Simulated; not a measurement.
# Structures of SnSb2: which is lowest?

Plane-wave DFT with scalar-relativistic PAW potentials, cutoff 420 eV, Γ-centred meshes chosen by cell and gap, Gaussian smearing with energies taken to zero width. Every cell was relaxed (cell and atoms) in a run of its own, within the symmetry of its start. Functional: PBE.

Relaxed structures (starts from databases or built by putting these elements on another compound's sites):
A. Fm-3m, 3 atoms in the computed cell, a = 7.289 Å; sites (symmetry × multiplicity) Sn m-3m × 4, Sb -43m × 8; start: built
B. I4/mmm, 3 atoms in the computed cell, a = 5.640 Å, c = 6.159 Å; sites (symmetry × multiplicity) Sn 4/mmm × 2, Sb -4m2 × 4; start: built

Rank them by energy. Could pressure change the order?

| structure | group | E − E(lowest) (meV/atom) | V (Å³/atom) | gap on mesh (eV) |
| --- | --- | --- | --- | --- |
| B | I4/mmm | 0.0 | 32.66 | 0.00 |
| A | Fm-3m | 62 | 32.27 | 0.00 |

B is lowest, 62 meV/atom under A. The two lowest differ in volume by under 3 %, too little for a first-order estimate of what pressure does to that pair (other pairs aren't weighed here); with rigid cells even 3 % in favour of the higher one would need about 10 GPa. Other structures may lie lower than all of these, and vibrations aren't counted.

Spin-orbit coupling is left out, which matters for the bands of heavy elements.

Cost: of two timed runs behind this (PBE cell relaxation; inputs of 3 atoms), the shorter took 35 s of wall time and the longer 2 min, on one thread of Intel Xeon 6975P-C (Granite Rapids) or Intel Xeon Platinum 8488C (Sapphire Rapids). Launch command: `dft run input.yaml --threads 1 --pin off --max-ram 2560MiB --backend cpu --events-out ev --progress --plain --runs-dir out`. The hosts were shared, and the program was a development build.
